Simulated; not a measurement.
Computed with DFT PBE, scalar-relativistic, plane waves, PAW. Cutoff 420 eV, Γ-centred meshes of about 0.25 Å⁻¹ or finer for metals and 0.3 Å⁻¹ for insulators (2π included), Gaussian smearing. Collinear spin where magnetic atoms keep a moment.

Structures of SiO₃, relaxed with PBE:

A. (ferromagnetic moments up to 0.4 μB)

```
Si O
1.0
     3.47828    0.00000    0.00000
     0.00000    3.47828    0.00000
     0.00000    0.00000    3.47828
Si O
1 3
Direct
  0.00000 0.00000 0.00000
  0.00000 0.50000 0.00000
  0.00000 0.00000 0.50000
  0.50000 0.00000 0.00000
```

B. (ferromagnetic moments up to 0.5 μB)

```
Si O
1.0
    -2.62198    2.62198    3.86789
     2.62198   -2.62198    3.86789
     2.62198    2.62198   -3.86789
Si O
2 6
Direct
  0.25000 0.75000 0.50000
  0.00000 0.00000 0.00000
  0.42160 0.42160 0.00000
  0.57840 0.57840 0.00000
  0.12198 0.86924 0.74726
  0.12198 0.37472 0.25274
  0.13076 0.87802 0.25274
  0.62528 0.87802 0.74726
```

With PBE the energies per atom relative to A are: B −631 meV.

Question: Does r2SCAN, as single points on these cells at 500 eV, keep the order?

Answer: The order stays B < A.

```json
{"cell": "A", "group": "Pm-3m", "coarse PBE screen (meV/atom, to 10)": "0", "PBE, fine mesh (meV/atom)": "0", "r2SCAN at the PBE cell (meV/atom)": "0", "r2SCAN pressure (GPa)": "-4.5", "gap PBE (eV)": "0.00", "gap r2SCAN (eV)": "0.00"}
{"cell": "B", "group": "I-4m2", "coarse PBE screen (meV/atom, to 10)": "-520", "PBE, fine mesh (meV/atom)": "-631", "r2SCAN at the PBE cell (meV/atom)": "-688", "r2SCAN pressure (GPa)": "-4.7", "gap PBE (eV)": "1.93", "gap r2SCAN (eV)": "2.91"}
```

Energies count from A, gaps are read on the mesh, and pressure is positive in compression.

Kohn–Sham gaps at this level usually fall short of measured ones. B has imaginary phonons (to 41i cm⁻¹), so it is a saddle point at this level. A kick in its own cell came back all the same. Other cells relaxed within their symmetry can be saddle points.

Wall time of the runs, where recorded: r2SCAN single point (2 runs, 4 to 8 atoms), 8.7 to 60 s each on one thread; PBE cell relaxation (2 runs, 4 to 8 atoms), 14 to 74 s each on one thread; PBE phonon run, 15 min on 3 threads. They ran on AMD EPYC 9R45 (Zen 5). Launch command of the longest: `dft run input.yaml --threads 3 --pin off --max-ram 7680MiB --backend cpu --events-out ev --progress --plain --runs-dir out`. This isn't a like-for-like benchmark. The hosts were shared with other jobs. The program was a development build.
